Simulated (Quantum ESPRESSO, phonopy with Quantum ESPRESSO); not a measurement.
# Grüneisen parameters and expansion of HfO2 (Fm-3m), part 7 of 8

Aim: how the vibrations of HfO2 shift with volume, and the expansion that follows.

Quantum ESPRESSO 7.5; DFT PBEsol, scalar-relativistic, plane waves, GBRV ultrasoft pseudopotentials.

So far. Step 13 (Ground state at this cell, V/V0 0.985): The run ends at a pressure of 4.26 GPa. Step 14 (Zone-centre response): The Born charges sum to zero within 9.1e-4 e; the rest is removed before use. Acoustic frequencies in this log differ from zero by the error of the sum rule, which ph.x does not impose. This version of ph.x has a suspected fault in its gradient-corrected response, so the tensors carry some doubt.

### Step 16. Lattice dynamics at this volume, V/V0 0.985

This step: DFT PBEsol, scalar-relativistic, plane waves, GBRV ultrasoft pseudopotentials (phonopy with Quantum ESPRESSO 4.10.0 / 7.5).

Wall time 5.6 min (4 threads of Arm Neoverse V1, shared host); 21 min of CPU time.

Phonopy, LO-TO term from ph.x's tensors. The phonon branches at the labelled points (cm⁻¹):

| point | branch 1 | branch 2 | branch 3 | branch 4 | branch 5 | branch 6 | branch 7 | branch 8 | branch 9 |
| --- | --- | --- | --- | --- | --- | --- | --- | --- | --- |
| Γ | 0 | 0 | 0 | 265 | 265 | 602 | 602 | 602 | 638 |
| halfway | 80 | 80 | 197 | 308 | 308 | 413 | 599 | 599 | 679 |
| X | -202 | 107 | 107 | 263 | 328 | 328 | 583 | 583 | 713 |
| halfway | -165 | 107 | 122 | 252 | 337 | 341 | 579 | 587 | 705 |
| U | 84 | 109 | 154 | 224 | 363 | 373 | 566 | 596 | 683 |
| jump to K | 84 | 109 | 154 | 224 | 363 | 373 | 566 | 596 | 683 |
| halfway | 100 | 101 | 170 | 296 | 430 | 511 | 517 | 614 | 627 |
| Γ | 0 | 0 | 0 | 265 | 265 | 602 | 602 | 602 | 638 |
| halfway | 85 | 85 | 147 | 359 | 359 | 565 | 565 | 566 | 620 |
| L | 97 | 97 | 205 | 426 | 426 | 520 | 536 | 536 | 608 |
| halfway | 105 | 153 | 199 | 321 | 328 | 470 | 520 | 628 | 633 |
| W | 111 | 193 | 193 | 204 | 206 | 489 | 489 | 652 | 653 |
| halfway | -121 | 109 | 136 | 242 | 300 | 387 | 560 | 605 | 696 |
| X | -202 | 107 | 107 | 263 | 328 | 328 | 583 | 583 | 713 |

The phonon branches as a text plot (rows in cm⁻¹):

```
    694 |     *************                                 *****
    656 |*****             ***       ***               *****
    618 |*******           ****************************     **
    580 | *     ***********        ***   ****     ***         ***
    542 |  **              *     **          *********      **
    504 |    *              **  *                ***  ******
    465 |                     **                    *****  *
    427 |     **            **  *              *****        *
    389 |                 **     **          **     **       *
    351 |              ****                 *        *        ***
    313 |     *********         *  **      *          *      ****
    275 |*****     ****       ** **********            *    *  **
    237 |       ***    **** **                          *  ****
    199 |     **           *****               *************
    161 |    *    *      *****  ***         ***       **   **
    122 |  **      *************           *        *************
     84 |    ******       *     *****    *************
     46 | ***                      ***  ***
      8 |*                            **
    -30 |
    -68 |                *
   -106 |                                                    *
   -144 |          **   *                                     *
   -183 |            ***                                       **
         Γ           X  U|K            Γ         L        W     X
```

The lowest frequency on the path is -202 cm⁻¹, so the cell is unstable here and gives no valid free energy. The highest zone-centre mode (no LO–TO term) moved by +2.3 % for a volume change of -1.5 %.

The time given is that of the 2 pw.x runs on displaced cells behind this step.

### Step 17. Ground state at this cell, V/V0 1.03

A tight ground state at this cell gives the energy of this member; its pressure is the stress at this cutoff, which can carry an offset from the finite basis.

This step: DFT PBEsol, scalar-relativistic, plane waves, GBRV ultrasoft pseudopotentials (Quantum ESPRESSO 7.5).

System of this step: HfO2. Symmetry: Fm-3m, No. 225, cubic system. The conventional cell has a = 5.079 Å, b = 5.079 Å, c = 5.079 Å, α = 90.00°, β = 90.00°, γ = 90.00°. Nearest to Hf lie 8 O at 2.20 Å. Nearest to O lie 4 Hf at 2.20 Å. Farther neighbours and most contacts between anions are not listed.

The input, scf.in:

```
&control
   calculation = 'scf'
   prefix = 'x'
   outdir = './tmp'
   pseudo_dir = './pseudo'
   tprnfor = .true.
   tstress = .true.
/
&system
   ibrav = 0
   nat = 3
   ntyp = 2
   ecutwfc = 45.0
   ecutrho = 270.0
   occupations = 'fixed'
   nbnd = 14
/
&electrons
   conv_thr = 1.0d-12
   mixing_beta = 0.7
   electron_maxstep = 100
/
ATOMIC_SPECIES
 Hf    178.4900  Hf.upf
 O      15.9990  O.upf
CELL_PARAMETERS angstrom
     0.000000000    2.539376164    2.539376164
     2.539376164    0.000000000    2.539376164
     2.539376164    2.539376164    0.000000000
ATOMIC_POSITIONS crystal
 Hf     0.000000000   0.000000000   0.000000000
 O      0.250000000   0.250000000   0.250000000
 O      0.750000000   0.750000000   0.750000000
K_POINTS automatic
 8 8 8 0 0 0
```

The run is started by

```sh
$ OMP_NUM_THREADS=1 mpirun -n 4 pw.x -nk 4 -in scf.in > scf.out
```

Output:

```text
[banner, memory and clock lines left out]
Program PWSCF v.7.5

     Message from routine setup:
     using ibrav=0 with symmetry is DISCOURAGED, use correct ibrav instead

     G-vector sticks info

     bravais-lattice index     =            0
     lattice parameter (alat)  =       6.7864  a.u.
     unit-cell volume          =     221.0079 (a.u.)^3
     number of atoms/cell      =            3
     number of atomic types    =            2
     number of electrons       =        24.00
[...]
atom    3 type  2   force =    -0.00000000   -0.00000000   -0.00000000

     Total force =     0.000000     Total SCF correction =     0.000000

     Computing stress (Cartesian axis) and pressure

     negative rho (up, down):  1.171E-01 0.000E+00
          total   stress  (Ry/bohr**3)                   (kbar)     P=      -74.98
[...]
0.00000000  -0.00050967  -0.00000000            0.00      -74.98       -0.00
  -0.00000000  -0.00000000  -0.00050967           -0.00       -0.00      -74.98

     XML data file, charge density, pseudopotentials, collected wavefunctions
[key lines of the parts left out:]
!    total energy              =    -223.47996509 Ry
convergence has been achieved in  14 iterations
```

Run time: 5.9 s. Hardware: 4 MPI ranks.

The run ends at a pressure of -7.50 GPa.

### Step 18. Born charges and dielectric tensor

In a polar crystal the Born charges and ε∞ give the long-range dipole term that a finite supercell misses. They are those of this k-mesh and were not tested on a denser one; where the gap is small they converge slowly, and the LO modes with them.

The input, ph.in:

```
phonons
&inputph
   prefix = 'x'
   outdir = './tmp'
   fildyn = 'x.dyn'
   tr2_ph = 1.0d-18
   epsil = .true.
/
0.000000000 0.000000000 0.000000000
```

scf.in is that of step 17.

The run is started by

```sh
$ OMP_NUM_THREADS=1 mpirun -n 4 ph.x -nk 4 -in ph.in > ph.out
```

Output:

```text
[banner, memory and clock lines left out]
Program PHONON v.7.5

     ./tmp/x.save/

     IMPORTANT: XC functional enforced from input :
     Exchange-correlation= PBESOL
                           (   1   4  10   8   0   0   0)
     Any further DFT definition will be discarded
     Please, verify this is what you really want

     G-vector sticks info

     negative rho (up, down):  1.171E-01 0.000E+00
     Reading collected, re-writing distributed wavefunctions in ./tmp/

     Number and degeneracy of irreps per q-point
[...]
freq (    1) =      -0.457082 [THz] =     -15.246626 [cm-1]
     freq (    2) =      -0.457082 [THz] =     -15.246626 [cm-1]
     freq (    3) =      -0.457082 [THz] =     -15.246626 [cm-1]
[...]
freq (    8) =      16.842320 [THz] =     561.799323 [cm-1]
     freq (    9) =      16.842320 [THz] =     561.799323 [cm-1]
 **************************************************************************

     Mode symmetry, O_h (m-3m)  point group:

     freq (   1-   3) =        -15.2  [cm-1]   --> T_1u G_15  G_4- I
     freq (   4-   6) =        216.5  [cm-1]   --> T_1u G_15  G_4- I
     freq (   7-   9) =        561.8  [cm-1]   --> T_2g G_25' G_5+ R
```

Elapsed: 1.9 min, on 4 MPI ranks; 7.5 min of CPU time.

The Born charges sum to zero within 8.9e-4 e; the rest is removed before use. Acoustic frequencies in this log differ from zero by the error of the sum rule, which ph.x does not impose. This version of ph.x has a suspected fault in its gradient-corrected response, so the tensors carry some doubt.

### Step 19. Forces on a displaced cell

One atom (for the harmonic constants) or a pair of atoms (for the cubic ones) is moved by a few hundredths of an ångström; the forces on all atoms give a column of force constants. The threshold is tight because the forces are small.

System of this step: HfO2. It takes space group Imm2 (No. 44, orthorhombic). The conventional cell has a = 7.182 Å, b = 10.158 Å, c = 7.182 Å, α = 90.00°, β = 90.00°, γ = 90.00°. Hf has 8 O at 2.18 to 2.22 Å nearest. Nearest to Hf lie 8 O at 2.20 Å. Hf has 8 O at 2.20 Å nearest. Nearest to O lie 4 Hf at 2.18 to 2.20 Å. Farther neighbours and most contacts between anions are not listed.

The input, disp-00001.in:

```
&control
   calculation = 'scf'
   prefix = 'x'
   outdir = './tmp'
   pseudo_dir = './pseudo'
   tprnfor = .true.
   disk_io = 'none'
/
&system
   ibrav = 0
   nat = 24
   ntyp = 2
   ecutwfc = 45.0
   ecutrho = 270.0
   occupations = 'fixed'
   nbnd = 98
/
&electrons
   conv_thr = 1.0d-11
   mixing_beta = 0.7
   electron_maxstep = 100
/
ATOMIC_SPECIES
 Hf    178.4900  Hf.upf
 O      15.9990  O.upf
CELL_PARAMETERS angstrom
     0.000000000    5.078752328    5.078752328
     5.078752328    0.000000000    5.078752328
     5.078752328    5.078752328    0.000000000
ATOMIC_POSITIONS crystal
 Hf     0.002784569   0.000000000   0.000000000
 Hf     0.500000000   0.000000000   0.000000000
 Hf     0.000000000   0.500000000   0.000000000
 Hf     0.500000000   0.500000000   0.000000000
 Hf     0.000000000   0.000000000   0.500000000
 Hf     0.500000000   0.000000000   0.500000000
 Hf     0.000000000   0.500000000   0.500000000
 Hf     0.500000000   0.500000000   0.500000000
 O      0.125000000   0.125000000   0.125000000
 O      0.625000000   0.125000000   0.125000000
 O      0.125000000   0.625000000   0.125000000
 O      0.625000000   0.625000000   0.125000000
 O      0.125000000   0.125000000   0.625000000
 O      0.625000000   0.125000000   0.625000000
 O      0.125000000   0.625000000   0.625000000
 O      0.625000000   0.625000000   0.625000000
 O      0.375000000   0.375000000   0.375000000
 O      0.875000000   0.375000000   0.375000000
 O      0.375000000   0.875000000   0.375000000
 O      0.875000000   0.875000000   0.375000000
 O      0.375000000   0.375000000   0.875000000
 O      0.875000000   0.375000000   0.875000000
 O      0.375000000   0.875000000   0.875000000
 O      0.875000000   0.875000000   0.875000000
K_POINTS automatic
 3 3 3 0 0 0
```

The run is started by

```sh
$ OMP_NUM_THREADS=1 mpirun -n 2 pw.x -nk 2 -in disp-00001.in > disp-00001.out
```

Output:

```text
[banner, memory and clock lines left out]
Program PWSCF v.7.5

     Message from routine setup:
     using ibrav=0 with symmetry is DISCOURAGED, use correct ibrav instead

     G-vector sticks info

     bravais-lattice index     =            0
     lattice parameter (alat)  =      13.5728  a.u.
     unit-cell volume          =    1768.0629 (a.u.)^3
     number of atoms/cell      =           24
     number of atomic types    =            2
     number of electrons       =       192.00
[...]
atom    1 type  1   force =    -0.00000000   -0.00745688   -0.00745688
     atom    2 type  1   force =    -0.00000000    0.00484373    0.00484373
     atom    3 type  1   force =     0.00235908   -0.00242555    0.00248400
[...]
atom   23 type  2   force =     0.00054372    0.00034222    0.00034222
     atom   24 type  2   force =    -0.00070017    0.00015901    0.00015901

     Total force =     0.015512     Total SCF correction =     0.000001
     Message from routine punch:
     Nothing written, as per user request (disk_io='none')
[key lines of the parts left out:]
!    total energy              =   -1787.83957259 Ry
convergence has been achieved in  20 iterations
```

The job ended after 5.2 min (2 MPI ranks; 10 min of CPU time).

### Step 20. Lattice dynamics at this volume, V/V0 1.03

This step: DFT PBEsol, scalar-relativistic, plane waves, GBRV ultrasoft pseudopotentials (phonopy with Quantum ESPRESSO 4.10.0 / 7.5).

The job ended after 5.9 min (4 threads; 22 min of CPU time).

The lowest frequency on the path is -232 cm⁻¹, so the cell is unstable here and gives no valid free energy. The highest zone-centre mode (no LO–TO term) moved by -4.5 % for a volume change of +3.0 %.

The time given is that of the 2 pw.x runs on displaced cells behind this step.

### Step 21. Ground state at this cell, V/V0 0.97

A tight ground state at this cell gives the energy of this member; its pressure is the stress at this cutoff, which can carry an offset from the finite basis.

This step: DFT PBEsol, scalar-relativistic, plane waves, GBRV ultrasoft pseudopotentials (Quantum ESPRESSO 7.5).

System of this step: HfO2. Symmetry: Fm-3m, No. 225, cubic system. Conventional cell: a = 4.978 Å, b = 4.978 Å, c = 4.978 Å, α = 90.00°, β = 90.00°, γ = 90.00°. Nearest to Hf lie 8 O at 2.16 Å. Nearest to O lie 4 Hf at 2.16 Å. Farther neighbours and most contacts between anions are not listed.

scf.in, as its differences from that of step 18:

```diff
@@ -26,5 +26,5 @@
 CELL_PARAMETERS angstrom
-     0.000000000    2.539376164    2.539376164
-     2.539376164    0.000000000    2.539376164
-     2.539376164    2.539376164    0.000000000
+     0.000000000    2.489078204    2.489078204
+     2.489078204    0.000000000    2.489078204
+     2.489078204    2.489078204    0.000000000
 ATOMIC_POSITIONS crystal
```

The run is started by

```sh
$ OMP_NUM_THREADS=1 mpirun -n 4 pw.x -nk 4 -in scf.in > scf.out
```

Output:

```text
[banner, memory and clock lines left out]
Program PWSCF v.7.5

     Message from routine setup:
     using ibrav=0 with symmetry is DISCOURAGED, use correct ibrav instead

     G-vector sticks info

     bravais-lattice index     =            0
     lattice parameter (alat)  =       6.6520  a.u.
     unit-cell volume          =     208.1336 (a.u.)^3
     number of atoms/cell      =            3
     number of atomic types    =            2
     number of electrons       =        24.00
[...]
atom    3 type  2   force =     0.00000000   -0.00000000    0.00000000

     Total force =     0.000000     Total SCF correction =     0.000000

     Computing stress (Cartesian axis) and pressure

     negative rho (up, down):  1.167E-01 0.000E+00
          total   stress  (Ry/bohr**3)                   (kbar)     P=       88.39
[...]
-0.00000000   0.00060085   0.00000000           -0.00       88.39        0.00
  -0.00000000   0.00000000   0.00060085           -0.00        0.00       88.39

     XML data file, charge density, pseudopotentials, collected wavefunctions
[key lines of the parts left out:]
!    total energy              =    -223.47946153 Ry
convergence has been achieved in  18 iterations
```

Elapsed: 7 s, on 4 MPI ranks; 28 s of CPU time.

The run ends at a pressure of 8.84 GPa.

### Step 22. Zone-centre response

In a polar crystal the Born charges and ε∞ give the long-range dipole term that a finite supercell misses. They are those of this k-mesh and were not tested on a denser one; where the gap is small they converge slowly, and the LO modes with them.

ph.in is that of step 18.

scf.in is that of step 21.

The run is started by

```sh
$ OMP_NUM_THREADS=1 mpirun -n 4 ph.x -nk 4 -in ph.in > ph.out
```

Output:

```text
[banner, memory and clock lines left out]
Program PHONON v.7.5

     ./tmp/x.save/

     IMPORTANT: XC functional enforced from input :
     Exchange-correlation= PBESOL
                           (   1   4  10   8   0   0   0)
     Any further DFT definition will be discarded
     Please, verify this is what you really want

     G-vector sticks info

     negative rho (up, down):  1.167E-01 0.000E+00
     Reading collected, re-writing distributed wavefunctions in ./tmp/

     Number and degeneracy of irreps per q-point
[...]
freq (    1) =      -0.438213 [THz] =     -14.617209 [cm-1]
     freq (    2) =      -0.438213 [THz] =     -14.617209 [cm-1]
     freq (    3) =      -0.438213 [THz] =     -14.617209 [cm-1]
[...]
freq (    8) =      18.461644 [THz] =     615.814151 [cm-1]
     freq (    9) =      18.461644 [THz] =     615.814151 [cm-1]
 **************************************************************************

     Mode symmetry, O_h (m-3m)  point group:

     freq (   1-   3) =        -14.6  [cm-1]   --> T_1u G_15  G_4- I
     freq (   4-   6) =        279.6  [cm-1]   --> T_1u G_15  G_4- I
     freq (   7-   9) =        615.8  [cm-1]   --> T_2g G_25' G_5+ R
```

It took 1.8 min on 4 MPI ranks.

The Born charges sum to zero within 9.4e-4 e; the rest is removed before use. Acoustic frequencies in this log differ from zero by the error of the sum rule, which ph.x does not impose. This version of ph.x has a suspected fault in its gradient-corrected response, so the tensors carry some doubt.

### Step 23. Forces on a displaced cell

One atom (for the harmonic constants) or a pair of atoms (for the cubic ones) is moved by a few hundredths of an ångström; the forces on all atoms give a column of force constants. The threshold is tight because the forces are small.

System of this step: HfO2. It takes space group Imm2 (No. 44, orthorhombic). Conventional cell: a = 7.040 Å, b = 9.956 Å, c = 7.040 Å, α = 90.00°, β = 90.00°, γ = 90.00°. Hf has 8 O at 2.14 to 2.17 Å nearest. Hf has 8 O at 2.16 Å nearest. Nearest to Hf lie 8 O at 2.16 Å. Nearest to O lie 4 Hf at 2.14 to 2.16 Å. Farther neighbours and most contacts between anions are not listed.

disp-00001.in, as its differences from that of step 19:

```diff
@@ -26,7 +26,7 @@
 CELL_PARAMETERS angstrom
-     0.000000000    5.078752328    5.078752328
-     5.078752328    0.000000000    5.078752328
-     5.078752328    5.078752328    0.000000000
+     0.000000000    4.978156409    4.978156409
+     4.978156409    0.000000000    4.978156409
+     4.978156409    4.978156409    0.000000000
 ATOMIC_POSITIONS crystal
- Hf     0.002784569   0.000000000   0.000000000
+ Hf     0.002840838   0.000000000   0.000000000
  Hf     0.500000000   0.000000000   0.000000000
```

The run is started by

```sh
$ OMP_NUM_THREADS=1 mpirun -n 2 pw.x -nk 2 -in disp-00001.in > disp-00001.out
```

Output:

```text
[banner, memory and clock lines left out]
Program PWSCF v.7.5

     Message from routine setup:
     using ibrav=0 with symmetry is DISCOURAGED, use correct ibrav instead

     G-vector sticks info

     bravais-lattice index     =            0
     lattice parameter (alat)  =      13.3040  a.u.
     unit-cell volume          =    1665.0689 (a.u.)^3
     number of atoms/cell      =           24
     number of atomic types    =            2
     number of electrons       =       192.00
[...]
atom    1 type  1   force =     0.00000000   -0.00967275   -0.00967275
     atom    2 type  1   force =     0.00000000    0.00525393    0.00525393
     atom    3 type  1   force =     0.00256710   -0.00258127    0.00268613
[...]
atom   23 type  2   force =    -0.00001608    0.00086296    0.00086296
     atom   24 type  2   force =    -0.00018965    0.00063961    0.00063961

     Total force =     0.018406     Total SCF correction =     0.000001
     Message from routine punch:
     Nothing written, as per user request (disk_io='none')
[key lines of the parts left out:]
!    total energy              =   -1787.83539209 Ry
convergence has been achieved in  19 iterations
```

Wall time 4.8 min (2 MPI ranks); 9.6 min of CPU time.

[end of part 7 of 8]

[Logs are printed without paths, hosts, clocks, repeated set-up lines and the standing remarks that a program may print on its own settings, such as how far it seeks lower states.]

[Hosts, paths, dates, database ids (printed as entryN), source tags and the programs' standing remarks are cut or masked in the printed files.]

[A step with changed settings may run another functional than the one named; its input shows which.]

[Of the runs on displaced cells, only some may be shown.]
